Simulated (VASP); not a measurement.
# LiBr in VASP: one cell, several levels of theory, part 2 of 2

VASP 6.6.1, plane waves, PAW. The steps go on from the part before.

### 3 Single point with r2SCAN

Input file INCAR:

```
ENCUT = 520.000000
SIGMA = 0.010000
EDIFF = 1.00e-07
ALGO = Normal
METAGGA = R2SCAN
PREC = Accurate
IBRION = -1
ISIF = 2
ISMEAR = 0
NBANDS = 12
NELM = 120
NSW = 0
LASPH = .TRUE.
LCHARG = .FALSE.
LWAVE = .FALSE.
LREAL = .FALSE.
```

Input file KPOINTS:

```
KPOINTS created by Atomic Simulation Environment
0
Gamma
8 8 8
0 0 0
```

Input file KPOINTS_OPT:

```
special points
7
Reciprocal
0.0000000000 0.0000000000 0.0000000000 1
0.5000000000 0.0000000000 0.5000000000 1
0.6250000000 0.2500000000 0.6250000000 1
0.3750000000 0.3750000000 0.7500000000 1
0.5000000000 0.5000000000 0.5000000000 1
0.5000000000 0.2500000000 0.7500000000 1
0.0750000000 0.0750000000 0.1500000000 1
```

Input file POSCAR:

```
Li Br
 1.0000000000000000
     0.0000000000000000    2.7395650468000001    2.8784609946000002
     2.7395650468000001    0.0000000000000000    2.8784609946000002
     2.7395650468000001    2.7395650468000001    0.0000000000000000
 Li  Br
   1   1
Cartesian
  0.0000000000000000  0.0000000000000000  0.0000000000000000
  2.7395650468000006  2.7395650468000006  2.8784609946000002
```

Command:

```sh
> mpirun -np 1 vasp_std
```

Standard output, without the iteration lines:

```text
POSCAR found type information on POSCAR LiBr
 POSCAR found :  2 types and       2 ions
 -----------------------------------------------------------------------------
|                                                                             |
|                                                                             |
|     You enforced a specific xc type in the INCAR file but a different       |
|     I HOPE YOU KNOW WHAT YOU ARE DOING!                                     |
|                                                                             |
 -----------------------------------------------------------------------------

 LDA part: xc-table for (None), standard interpolation
 POSCAR, INCAR and KPOINTS ok, starting setup
 FFT: planning ... GRIDC
 FFT: planning ... GRID_SOFT
 FFT: planning ... GRID
 WAVECAR not read
 entering main loop
 Start KPOINTS_OPT (optional k-point list driver)
k-point batch [1-7\7]
```

OSZICAR:

```text
N       E                     dE             d eps       ncg     rms          rms(c)
DAV:   1     0.285431379580E+02    0.28543E+02   -0.39382E+03  1416   0.762E+02
DAV:   2    -0.179092582620E+02   -0.46452E+02   -0.44533E+02  1796   0.140E+02
DAV:   3    -0.206916655814E+02   -0.27824E+01   -0.27741E+01  1848   0.354E+01
DAV:   4    -0.207799216168E+02   -0.88256E-01   -0.88232E-01  2020   0.613E+00
DAV:   5    -0.207806502354E+02   -0.72862E-03   -0.72861E-03  1828   0.536E-01    0.173E+00
DAV:   6    -0.191388889319E+02    0.16418E+01   -0.38276E-01  1828   0.426E+00    0.144E+00
DAV:   7    -0.191394286872E+02   -0.53976E-03   -0.17667E-01  1500   0.245E+00    0.398E-01
DAV:   8    -0.191361898539E+02    0.32388E-02   -0.42340E-02  1576   0.112E+00    0.418E-01
DAV:   9    -0.191352459676E+02    0.94389E-03   -0.43395E-03  1576   0.548E-01    0.426E-02
DAV:  10    -0.191349931595E+02    0.25281E-03   -0.50941E-04  1836   0.176E-01    0.321E-02
DAV:  11    -0.191351385642E+02   -0.14540E-03   -0.91322E-05  1540   0.734E-02    0.108E-02
DAV:  12    -0.191350765946E+02    0.61970E-04   -0.30213E-05  1596   0.367E-02    0.185E-03
DAV:  13    -0.191350819012E+02   -0.53067E-05   -0.52838E-07  1824   0.603E-03    0.160E-03
DAV:  14    -0.191350877376E+02   -0.58364E-05   -0.26351E-07  1544   0.456E-03    0.672E-04
DAV:  15    -0.191350921291E+02   -0.43915E-05   -0.64497E-08  1836   0.260E-03    0.530E-04
DAV:  16    -0.191350954984E+02   -0.33693E-05   -0.53566E-08  1532   0.222E-03    0.147E-04
DAV:  17    -0.191350953315E+02    0.16684E-06   -0.65055E-10   880   0.220E-04    0.138E-05
DAV:  18    -0.191350952716E+02    0.59908E-07   -0.84675E-11   844   0.822E-05
   1 F= -.19135095E+02 E0= -.19135095E+02  d E =0.000000E+00
       N       E                     dE             ncg
DAV:   1    -0.324215467636E+01   -0.25443E+04      168
DAV:   2    -0.322328184719E+03   -0.31909E+03      216
DAV:   3    -0.340933516104E+03   -0.18605E+02      236
DAV:   4    -0.341259375632E+03   -0.32586E+00      224
DAV:   5    -0.341262064237E+03   -0.26886E-02      240
DAV:   6    -0.341262089181E+03   -0.24944E-04      204
DAV:   7    -0.341262089408E+03   -0.22652E-06      248
DAV:   8    -0.341262089411E+03   -0.32953E-08      172
```

Parts of OUTCAR:

```text
k-points           NKPTS =     59   k-points in BZ     NKDIM =     59   number of bands    NBANDS=     12

   NELECT =      10.0000    total number of electrons

   dimension x,y,z NGX =    30 NGY =   30 NGZ =   30
   dimension x,y,z NGXF=    60 NGYF=   60 NGZF=   60

  energy-cutoff  :      520.00
  volume of cell :       43.21
      direct lattice vectors                 reciprocal lattice vectors
     0.000000000  2.739565047  2.878460995    -0.182510724  0.182510724  0.173703934
     2.739565047  0.000000000  2.878460995     0.182510724 -0.182510724  0.173703934
     2.739565047  2.739565047  0.000000000     0.182510724  0.182510724 -0.173703934

 k-points in reciprocal lattice and weights: KPOINTS created by Atomic Simulation Env
   0.00000000  0.00000000  0.00000000       0.002
   0.12500000  0.00000000  0.00000000       0.016
   0.25000000  0.00000000  0.00000000       0.016
   0.37500000  0.00000000  0.00000000       0.016
   0.50000000  0.00000000  0.00000000       0.008
   0.12500000  0.12500000  0.00000000       0.004
   0.25000000  0.12500000  0.00000000       0.016
   0.37500000  0.12500000  0.00000000       0.016
[... 51 more k-points ...]

 E-fermi :  -0.0198

 k-point     1 :       0.0000    0.0000    0.0000
  band No.  band energies     occupation
      1     -46.1208      2.00000
      2     -14.1015      2.00000
      3      -0.3700      2.00000
      4      -0.3699      2.00000
      5      -0.2525      2.00000
      6       5.3828      0.00000
      7      10.6162      0.00000
      8      11.0019      0.00000
      9      11.0019      0.00000
     10      12.3617      0.00000
     11      13.0804      0.00000
     12      13.2935      0.00000

 k-point     2 :       0.1250    0.0000    0.0000
  band No.  band energies     occupation
      1     -46.1207      2.00000
      2     -14.0412      2.00000
      3      -0.8715      2.00000
      4      -0.3948      2.00000
      5      -0.3421      2.00000
      6       5.8808      0.00000
      7      10.1296      0.00000
      8      10.5178      0.00000
      9      10.9830      0.00000
     10      11.7453      0.00000
     11      12.0096      0.00000
     12      13.3076      0.00000

 k-point     3 :       0.2500    0.0000    0.0000
  band No.  band energies     occupation
      1     -46.1204      2.00000
      2     -13.8891      2.00000
      3      -1.8981      2.00000
      4      -0.4785      2.00000
      5      -0.4511      2.00000
      6       6.3795      0.00000
      7       9.4061      0.00000
      8       9.8921      0.00000
      9      10.1463      0.00000
     10      12.7422      0.00000
     11      12.7513      0.00000
     12      13.6810      0.00000

 k-point     4 :       0.3750    0.0000    0.0000
  band No.  band energies     occupation
      1     -46.1201      2.00000
      2     -13.7267      2.00000
      3      -2.7408      2.00000
      4      -0.6029      2.00000
      5      -0.5025      2.00000
      6       6.1827      0.00000
      7       8.6618      0.00000
      8       9.0305      0.00000
      9      11.4224      0.00000
     10      14.1074      0.00000
     11      14.4094      0.00000
     12      14.6361      0.00000

 k-point     5 :       0.5000    0.0000    0.0000
  band No.  band energies     occupation
      1     -46.1200      2.00000
      2     -13.6560      2.00000
      3      -3.0581      2.00000
      4      -0.6520      2.00000
      5      -0.5225      2.00000
      6       6.0280      0.00000
      7       8.4016      0.00000
      8       8.7329      0.00000
      9      12.2775      0.00000
     10      14.6310      0.00000
     11      15.8842      0.00000
     12      16.2975      0.00000

 k-point     6 :       0.1250    0.1250    0.0000
  band No.  band energies     occupation
      1     -46.1207      2.00000
      2     -14.0262      2.00000
      3      -0.7651      2.00000
      4      -0.5256      2.00000
      5      -0.5256      2.00000
      6       6.1198      0.00000
      7       9.8082      0.00000
      8      10.0429      0.00000
      9      11.2169      0.00000
     10      11.2169      0.00000
     11      13.9709      0.00000
     12      13.9712      0.00000

 k-point     7 :       0.2500    0.1250    0.0000
  band No.  band energies     occupation
      1     -46.1205      2.00000
      2     -13.9077      2.00000
      3      -1.5753      2.00000
      4      -0.6534      2.00000
      5      -0.6279      2.00000
      6       6.8536      0.00000
      7       9.0501      0.00000
      8       9.4148      0.00000
      9      10.9195      0.00000
     10      11.8629      0.00000
     11      13.6455      0.00000
     12      14.4110      0.00000

 k-point     8 :       0.3750    0.1250    0.0000
  band No.  band energies     occupation
      1     -46.1202      2.00000
      2     -13.7465      2.00000
      3      -2.4366      2.00000
      4      -0.8382      2.00000
      5      -0.7054      2.00000
      6       6.9029      0.00000
      7       8.4356      0.00000
      8       9.9272      0.00000
      9      10.3280      0.00000
     10      13.1255      0.00000
     11      14.9387      0.00000
     12      14.9627      0.00000

 k-point     9 :       0.5000    0.1250    0.0000
  band No.  band energies     occupation
      1     -46.1200      2.00000
      2     -13.6381      2.00000
      3      -2.9190      2.00000
      4      -1.0307      2.00000
      5      -0.6551      2.00000
      6       6.6665      0.00000
      7       8.2725      0.00000
      8       9.1974      0.00000
      9      11.7053      0.00000
     10      14.2454      0.00000
     11      15.9839      0.00000
     12      16.0459      0.00000

 k-point    10 :      -0.3750    0.1250    0.0000
  band No.  band energies     occupation
      1     -46.1200      2.00000
      2     -13.6558      2.00000
      3      -2.8462      2.00000
      4      -1.0833      2.00000
      5      -0.5300      2.00000
      6       6.6810      0.00000
      7       8.5431      0.00000
      8       8.9706      0.00000
      9      11.3114      0.00000
     10      14.3343      0.00000
     11      14.6277      0.00000
     12      16.6191      0.00000

[... the tables of k-points 11 to 59 left out ...]

  Total       -0.2988376     -0.2988376     -0.5709750      0.0000000      0.0000000      0.0000000
  in kB      -11.0813376    -11.0813376    -21.1725945      0.0000000      0.0000000      0.0000000
  external PRESSURE =     -14.4450899 kB  Pullay stress =       0.0000000 kB

 POSITION                                       TOTAL-FORCE (eV/Angst)
 -----------------------------------------------------------------------------------
      0.00000      0.00000      0.00000         0.000000     -0.000000     -0.000000
      2.73957      2.73957      2.87846        -0.000000      0.000000      0.000000
 -----------------------------------------------------------------------------------
    total drift:                               -0.000000     -0.000000      0.000000

  FREE ENERGIE OF THE ION-ELECTRON SYSTEM (eV)
  ---------------------------------------------------
  free  energy   TOTEN  =       -19.1350952716 eV

  energy  without entropy=      -19.1350952716  energy(sigma->0) =      -19.13509527
```

The levels at the points of KPOINTS_OPT are read from vasprun.xml.

Levels at the named points, in eV from the top of band v (v: the last filled band by count, c: the next):

| point | v−1 | v | c | c+1 |
| --- | --- | --- | --- | --- |
| Γ | -0.12 | 0.00 | 5.64 | 10.87 |
| X | -1.36 | -1.04 | 6.96 | 7.67 |
| U | -1.82 | -0.93 | 7.32 | 9.22 |
| K | -1.81 | -0.79 | 7.44 | 9.54 |
| L | -0.40 | -0.27 | 6.28 | 8.65 |
| W | -2.04 | -1.20 | 8.81 | 9.42 |

The r2SCAN gap is 5.64 eV, direct at Γ. Pressure: -1.44 GPa; the forces vanish within 0.01 eV/Å.

### 4 What came out

This closing draws on all 2 parts.

| level | gap (eV) | pressure (GPa) |
| --- | --- | --- |
| PBE | 4.72 | -0.68 |
| r2SCAN | 5.64 | -1.44 |

What this shows: The gap spans 4.72 eV (PBE) to 5.64 eV (r2SCAN). At this one volume the pressure spans -1.4 GPa (r2SCAN) to -0.7 GPa (PBE): PBE wants the largest cell and r2SCAN the smallest.
